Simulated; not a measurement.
The calculation used an electronic-structure code, DFT PBE, scalar-relativistic, plane waves, PAW. Settings: cutoff 420 eV, Γ-centred meshes spaced at most about 0.3 Å⁻¹, and about 0.25 Å⁻¹ or finer for metals (2π included), Gaussian smearing. No spin polarisation.

All energies are static (0 K, no zero-point motion).

Question: Order these relaxed structures of Be4ZnTe by energy, lowest first, with the energy over the lowest of them.
A. Space group P4/mmm (No. 123), tetragonal, a = 3.843 Å, c = 5.980 Å. Be is surrounded by 2 Zn at 2.24 Å, 1 Be at 2.30 Å, 2 Te at 2.66 Å and 4 Be at 2.72 Å; around Zn lie 8 Be at 2.24 Å; around Te lie 8 Be at 2.66 Å.
B. Space group P3 (No. 143), trigonal, a = 3.771 Å, c = 7.146 Å. Around Be on a site of symmetry 1 lie 7 Be at 2.17–2.28 Å and 1 Zn at 2.40 Å; Be on a site of symmetry 3 has 3 Be at 2.28 Å and 3 Te at 2.47 Å; Zn has 3 Be at 2.40 Å; around Te lie 3 Be at 2.47 Å and 3 Zn at 2.99 Å.
C. Space group Cmmm (No. 65), orthorhombic, a = 4.289 Å, b = 10.669 Å, c = 3.787 Å. Be on a site of symmetry m2m has 6 Be at 2.15–2.18 Å, 1 Zn at 2.72 Å and 2 Te at 3.23 Å; Be on a site of symmetry 2/m has 6 Be at 2.14–2.18 Å and 2 Te at 2.87 Å; around Zn lie 2 Be at 2.72 Å and 4 Te at 2.86 Å; Te has 4 Zn at 2.86 Å, 4 Be at 2.87 Å and 4 Be at 3.23 Å.

Answer: B (0 meV/atom), C (122 meV/atom), A (223 meV/atom). Counting Be or Zn atoms around Te (for each partner element, those within 1.25 times its shortest distance or 1.15 times the sum of covalent radii, where it is the nearest in units of that sum or under 1.3): B has Te 6; C has Te 12; A has Te 8. All come from invented guesses. The lowest form computed isn't among them: it has space group Cm (No. 8), 14.6 Å³/atom and lies 90 meV/atom below the best shown. Even the lowest of the cells shown lies +0.22 eV/atom against the elements.

Spin–orbit coupling, which can matter for Te, is left out. Cells relaxed within their symmetry can be saddle points. Some types were kept out of the candidates beforehand, so the set may lack a known form.
